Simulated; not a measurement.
## NiSn3: from a trial structure to a relaxed crystal

Method: DFT PBE, scalar-relativistic, plane waves, PAW.

NiSn3 was placed on the A15 structure type (Pm-3n, No. 223), with Ni in place of Si, Sn in place of Cr, at a guessed volume.

Input of the last, converged step (default PAW datasets):

```yaml
crystal:
  lattice:
    - [5.6471996885, 0.0, 0.0]
    - [0.0, 5.6471996885, 0.0]
    - [0.0, 0.0, 5.6471996885]
  atoms:
    - { symbol: Ni, position: [0.0, 0.0, 0.0] }
    - { symbol: Ni, position: [0.5, 0.5, 0.5] }
    - { symbol: Sn, position: [0.0, 0.5, 0.25] }
    - { symbol: Sn, position: [0.0, 0.5, 0.75] }
    - { symbol: Sn, position: [0.25, 0.0, 0.5] }
    - { symbol: Sn, position: [0.75, 0.0, 0.5] }
    - { symbol: Sn, position: [0.5, 0.75, 0.0] }
    - { symbol: Sn, position: [0.5, 0.25, 0.0] }
basis:
  ecutwfc: 420
kpoints:
  mp_grid: { grid: [8, 8, 8] }
hamiltonian:
  xc: pbe
scf:
  occupations: { method: gaussian, width: 0.1 }
output:
  forces: true
  stress: true
  eigenvalues: true
relax:
  adjacent_minimum: "off"
  f_tol: 0.01
  max_steps: 80
  cell: { stress_tol: 0.05 }
```

Launched as:

```bash
dft run input.yaml --threads 1 --pin off --max-ram 2560MiB --backend cpu --events-out ev --progress --plain --runs-dir out
```

The run took 100 s on 1 thread of Arm Neoverse V2, with other jobs on the host, peak memory 0.64 GiB.

End of the output:

```
SCF converged after 6 iterations
Free energy (F): -47822.203798 eV
Harris-Foulkes:  -47822.203798 eV  (|F-HF|=7.28e-12)
Internal energy: -47822.180230 eV  (E = F + TS)
E sigma→0 (E₀):  -47822.192014 eV
Entropy (-TS):   -0.023567 eV (-2.946 meV/atom)
Fermi energy:    11.862898 eV
--- Per-component energies (eV) ---
  E_band       = -1183.676964
  E_kinetic    = 1684.941286
  E_local      = -13699.602311  (includes V_loc(G=0)·N_el)
  E_nonlocal   = 1099.766009
  E_hartree    = 6866.545205
  E_xc         = -2462.567619
  E_vxc        = -790.832601  (∫ρ·V_xc dr)
  E_paw        = -28092.232175  (= ΣΔE_a)
  E_vpaw       = -3211.040450  (= ΣTr[D̂ρ^β])
  E_aug_tail   = 0.001133  (compensation charges beyond the density's cutoff)
  E_ewald      = -13219.031758
  E_smearing   = -0.023567  (= −TS)
  E_closure    =  0.000000  (closes the sum)
  Σ components = -47822.203798   (vs F -47822.203798, Δ=0.00e0)
--- Forces (eV/Å), atoms counted from 1 ---
  atom   1  Ni     0.00000000     0.00000000     0.00000000
  atom   2  Ni     0.00000000     0.00000000     0.00000000
  atom   3  Sn     0.00000000     0.00000000     0.00000000
  atom   4  Sn     0.00000000     0.00000000     0.00000000
  atom   5  Sn     0.00000000     0.00000000     0.00000000
  atom   6  Sn     0.00000000     0.00000000     0.00000000
  atom   7  Sn     0.00000000     0.00000000     0.00000000
  atom   8  Sn     0.00000000     0.00000000     0.00000000
  max |Σ_I F_I| component: 1.11e-17 eV/Å
--- Stress (GPa, compression-positive) ---
       -0.038034       0.000000       0.000000
        0.000000      -0.038034       0.000000
        0.000000       0.000000      -0.038034
  P = ⅓ Tr σ = -0.0380 GPa (-0.380 kbar)
--- Relaxed structure (3 steps of the walk, 3 accepted, 1 SCFs on fresh bases) ---
  F+E_penalty+E_count = -47822.20379760 eV   max|allowed force component| = 2.783e-17 eV/Å   (the final SCF, on the basis selected at the relaxed cell)
  cell:  # Å, volume = 184.0833 Å³
    - [5.688592, 0.000000, 0.000000]
    - [0.000000, 5.688592, 0.000000]
    - [0.000000, 0.000000, 5.688592]
  atoms:
    - { symbol: Ni, position: [0.000000, 0.000000, 0.000000] }
    - { symbol: Ni, position: [0.5, 0.5, 0.5] }
    - { symbol: Sn, position: [0.000000, 0.5, 0.25] }
    - { symbol: Sn, position: [0.000000, 0.5, 0.750000] }
    - { symbol: Sn, position: [0.25, 0.000000, 0.5] }
    - { symbol: Sn, position: [0.750000, 0.000000, 0.5] }
    - { symbol: Sn, position: [0.5, 0.750000, 0.000000] }
    - { symbol: Sn, position: [0.5, 0.25, 0.000000] }
```

Absolute energies hang on the potentials; compare differences alone.

The result has space group Pm-3n (No. 223). Ni is coordinated by 12 Sn at 3.18 Å; around Sn lie 2 Sn at 2.84 Å, 4 Ni at 3.18 Å and 8 Sn at 3.48 Å.

Against the elements it lies at 0.32 eV/atom. Energies over the elements count from the elements' standard structures at the same level, with no empirical corrections.

For metals, differences of a few meV/atom aren't resolved.

A structure relaxed within its symmetry needn't be a true minimum.